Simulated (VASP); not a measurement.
GaP (strained wurtzite): one PBE single-point calculation in two programs

```yaml
crystal:
  lattice:
    - [3.84211, 0.00000, 0.00000]
    - [-1.92106, 3.32737, 0.00000]
    - [0.00000, 0.00000, 6.52710]
  atoms:
    - { symbol: Ga, position: [0.33333, 0.66667, 0.00207] }
    - { symbol: Ga, position: [0.66667, 0.33333, 0.50207] }
    - { symbol: P, position: [0.33333, 0.66667, 0.37293] }
    - { symbol: P, position: [0.66667, 0.33333, 0.87293] }
```

The two codes use different PAW datasets and cutoffs. VASP's cell holds 36 valence electrons and the unnamed code's 36. The unnamed code's stress includes a Pulay correction; VASP's doesn't.

Cutoffs: 520 eV in VASP, 420 eV in the unnamed code. k meshes: 12×12×4 and 12×12×4.

|  | VASP | unnamed code |
| --- | --- | --- |
| gap between bands v and c | 1.31 eV | 1.31 eV |
| least direct gap | 1.41 eV | 1.41 eV |
| pressure | 0.0 GPa | 0.0 GPa |
| largest force | 0.02 eV/Å | 0.02 eV/Å |

Band v is the last that the valence electrons fill when counted band by band, and c is the next. Levels in eV from the top of v, the unnamed code:

```json
{"point": "Γ", "v−1": "0.00", "v": "0.00", "c": "1.41", "c+1": "1.56"}
{"point": "M", "v−1": "-2.43", "v": "-1.21", "c": "1.66", "c+1": "2.65"}
{"point": "K", "v−1": "-3.04", "v": "-2.90", "c": "2.17", "c+1": "4.62"}
{"point": "A", "v−1": "-0.62", "v": "-0.62", "c": "2.23", "c+1": "2.23"}
{"point": "L", "v−1": "-2.01", "v": "-2.01", "c": "1.54", "c+1": "1.54"}
{"point": "H", "v−1": "-1.84", "v": "-1.84", "c": "2.22", "c+1": "2.22"}
```

VASP:

```json
{"point": "Γ", "v−1": "0.00", "v": "0.00", "c": "1.41", "c+1": "1.56"}
{"point": "M", "v−1": "-2.43", "v": "-1.21", "c": "1.66", "c+1": "2.65"}
{"point": "K", "v−1": "-3.04", "v": "-2.90", "c": "2.17", "c+1": "4.62"}
{"point": "A", "v−1": "-0.62", "v": "-0.62", "c": "2.23", "c+1": "2.23"}
{"point": "L", "v−1": "-2.01", "v": "-2.01", "c": "1.54", "c+1": "1.54"}
{"point": "H", "v−1": "-1.84", "v": "-1.84", "c": "2.22", "c+1": "2.22"}
```

Forces (eV/Å), VASP:

```tsv
atom	Fx	Fy	Fz
Ga	0.000	0.000	0.020
Ga	0.000	0.000	0.020
P	0.000	0.000	-0.020
P	0.000	0.000	-0.020
```

unnamed code:

```csv
atom,Fx,Fy,Fz
Ga,0.000,0.000,0.022
Ga,0.000,0.000,0.022
P,0.000,0.000,-0.022
P,0.000,0.000,-0.022
```

Run time: the PBE single point behind this (4 atoms in its input) took 2.2 min (wall time) on one MPI rank of Intel Xeon Platinum 8488C. Launch command: `mpirun -np 1 vasp_std`. The host was shared, so the time is rough.
